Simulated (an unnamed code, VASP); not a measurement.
One calculation of MgS, two programs

Contents of INCAR:

```
SYSTEM = MgS
ALGO     = Normal         ! electronic algorithm
EDIFF    = 1E-6           ! SCF threshold, eV
ENCUT    = 520            ! plane-wave cutoff, eV
ISIF     = 2              ! what is computed and relaxed
ISMEAR   = 0              ! smearing method
LASPH    = .TRUE.         ! aspherical terms in the spheres
LCHARG   = .FALSE.        ! write CHGCAR
LREAL    = .FALSE.        ! projectors in reciprocal space
LWAVE    = .FALSE.        ! write WAVECAR
NBANDS   = 16             ! bands
NELM     = 100            ! most SCF steps
PREC     = Accurate       ! precision mode
SIGMA    = 0.1            ! smearing width, eV
```

File KPOINTS:

```
k-points
0
G
  4 4 4
  0 0 0
```

File POSCAR:

```
MgS
1.0
    3.9554811087      0.0000000000      0.0000000000
    0.0000000000      5.5938950145      0.0000000000
    0.0000000000      0.0000000000      3.9554811163
Mg S
2 2
Direct
    0.0000000000      0.0000000000      0.0000000000
    0.5000000000      0.5000000000      0.4999970000
    0.5000000000      0.2500000000      0.0000000000
    0.0000000000      0.7500000000      0.4999970000
```

Input for the unnamed code:

```yaml
crystal:
  lattice:
    - [3.9554811087, 0.0, 0.0]
    - [0.0, 5.5938950145, 0.0]
    - [0.0, 0.0, 3.9554811163]
  atoms:
    - { symbol: Mg, position: [0.0, 0.0, 0.0] }
    - { symbol: S, position: [0.5, 0.25, 0.0] }
    - { symbol: Mg, position: [0.5, 0.5, 0.499997] }
    - { symbol: S, position: [0.0, 0.75, 0.499997] }
basis:
  ecutwfc: 420
kpoints:
  mp_grid: { grid: [4, 4, 4] }
hamiltonian:
  xc: lda
  pseudopotentials: { kind: paw, paw: { folder: soft_1 } }
scf:
  occupations: { method: gaussian, width: 0.1 }
output:
  forces: true
  stress: true
  eigenvalues: true
```

The cell was built by a generator and needn't be a form met in nature.

Alike in both runs: task single point; functional LDA; k mesh 4 × 4 × 4; occupations gaussian, width 0.1 eV; no spin polarisation.

|  | VASP | unnamed code |
| --- | --- | --- |
| version | VASP 6.6.1 | unnamed code |
| potentials or method | VASP PAW LDA potentials, release 64 (Mg, S) | scalar-relativistic, plane waves, PAW |
| plane-wave cutoff (eV) | 520 | 420 |
| valence electrons in the cell | 16 | 32 |

```csv
,VASP,unnamed code,unnamed code less VASP
gap on the k mesh at the Fermi level (eV),3.37,3.36,-0.012
least direct gap on the mesh (eV),3.37,3.36,-0.012
pressure (GPa),-0.3,0.0,+0.35
```

The two sets of potentials don't hold the same shells in valence. The unnamed code warned: «pseudo_functional_mismatch».

Caveats: the run breaks the cell's symmetry a little (VASP). LDA gaps usually lie below the measured ones, often by a third to a half. A k mesh can miss the band edges.

Cost of the runs:

|  | unnamed code | VASP |
| --- | --- | --- |
| wall time | 0.68 s | not given |
| run on | 4 threads | 1 core |
| processor | Intel Xeon Platinum 8488C (Sapphire Rapids) | Intel Xeon Platinum 8488C (Sapphire Rapids) |
| launch command | `dft run input.yaml --threads 4 --pin off --max-ram 10240MiB --backend cpu --events-out ev --progress --plain --runs-dir out` | `mpirun -np 1 vasp_std > vasp.out` |

Each run was timed once on a shared host, so it is rough. A run may also have computed things that aren't shown. The unnamed code was a development build. These times show the scale of the cost.
